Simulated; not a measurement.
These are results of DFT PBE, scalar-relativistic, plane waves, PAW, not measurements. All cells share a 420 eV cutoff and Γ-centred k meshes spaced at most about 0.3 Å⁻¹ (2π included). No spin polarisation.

Temperature and zero-point effects are left out.

Question: Order these relaxed structures of Mg₃CdSe₄ by energy, lowest first, with the energy over the lowest of them.
A.

```xyz
8
Lattice="3.9405 0.0000 0.0000 0.0000 3.9405 0.0000 0.0000 0.0000 11.1693" Properties=species:S:1:pos:R:3 pbc="T T T"
Mg    1.9702    1.9702    2.8298
Mg    0.0000    0.0000    5.5847
Mg    1.9702    1.9702    8.3395
Cd    0.0000    0.0000    0.0000
Se    0.0000    0.0000    2.8556
Se    1.9702    1.9702    5.5847
Se    0.0000    0.0000    8.3137
Se    1.9702    1.9702    0.0000
```

B.

```xyz
8
Lattice="4.2841 0.0000 0.0000 0.0000 4.2841 0.0000 0.0000 0.0000 12.0373" Properties=species:S:1:pos:R:3 pbc="T T T"
Mg    0.0000    0.0000    9.0835
Mg    2.1420    2.1420    0.0000
Mg    0.0000    0.0000    2.9538
Cd    2.1420    2.1420    6.0186
Se    2.1420    0.0000    1.4769
Se    0.0000    2.1420    4.4186
Se    2.1420    0.0000    7.6186
Se    0.0000    2.1420   10.5603
```

Answer: B (0 meV/atom), A (58 meV/atom). Forms: B P-4m2; A P4/mmm. Counting Se atoms around Cd and Mg (those within 1.25 times the shortest such distance or 1.15 times the sum of covalent radii): B has Mg 4, Cd 4; A has Mg 6, Cd 6. Both come from invented guesses. Shaken at random and relaxed again, B came back.

Cells without such a test can be saddle points. Some types were kept out of the candidates beforehand, so the set may lack a known form.
